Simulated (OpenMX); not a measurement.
Runs of OpenMX 3.8.5 on TiP. The structure is monoclinic, space group C2/m (No. 12). The conventional cell has a = 4.308 Å, b = 3.858 Å, c = 4.693 Å, α = 90.00°, β = 114.93°, γ = 90.00°. Ti (site symmetry 2/m) is surrounded by 2 P at 2.35 Å. Around P (site symmetry 2/m) lie 2 Ti at 2.35 Å. The cell was built by a generator and needn't be a form met in nature.

| level | gap on the mesh (eV) | pressure (GPa) |
| --- | --- | --- |
| PBE+D4 | none | -5.3 |
| PBE+D3 | none | (a) |
| PBE+D3(BJ) | none | -7.3 |
| PBE | none | -2.7 |

Alike in all rows: task single point; potentials or basis OpenMX 2013 PBE set, Ti7.0-s3p2d2, P7.0-s2p2d1f1, grid cutoff 400 Ry; no spin polarisation; cell as given; k mesh 7 × 7 × 5; smearing fermi-dirac 0.05 eV.

Problem. Fill in the values left out.

Solution. (a) -6.2.

Caveats: the basis of atomic orbitals isn't converged, which shifts pressures, moduli and gaps; pairwise dispersion overbinds metals, which lowers pressure and volume (some runs).

A gap of «none» marks a metal or a gap under the smearing width.

Wall time of the runs with 2 atoms in the input: PBE+D3 single point, 2.4 min; PBE+D4 single point, 2.4 min; PBE+D3(BJ) single point, 2.5 min; PBE single point, 2.6 min. They ran on one thread of Intel Xeon 6975P-C (Granite Rapids). Each time covers all that its run computed. The hosts were shared with other jobs, which can slow a run.
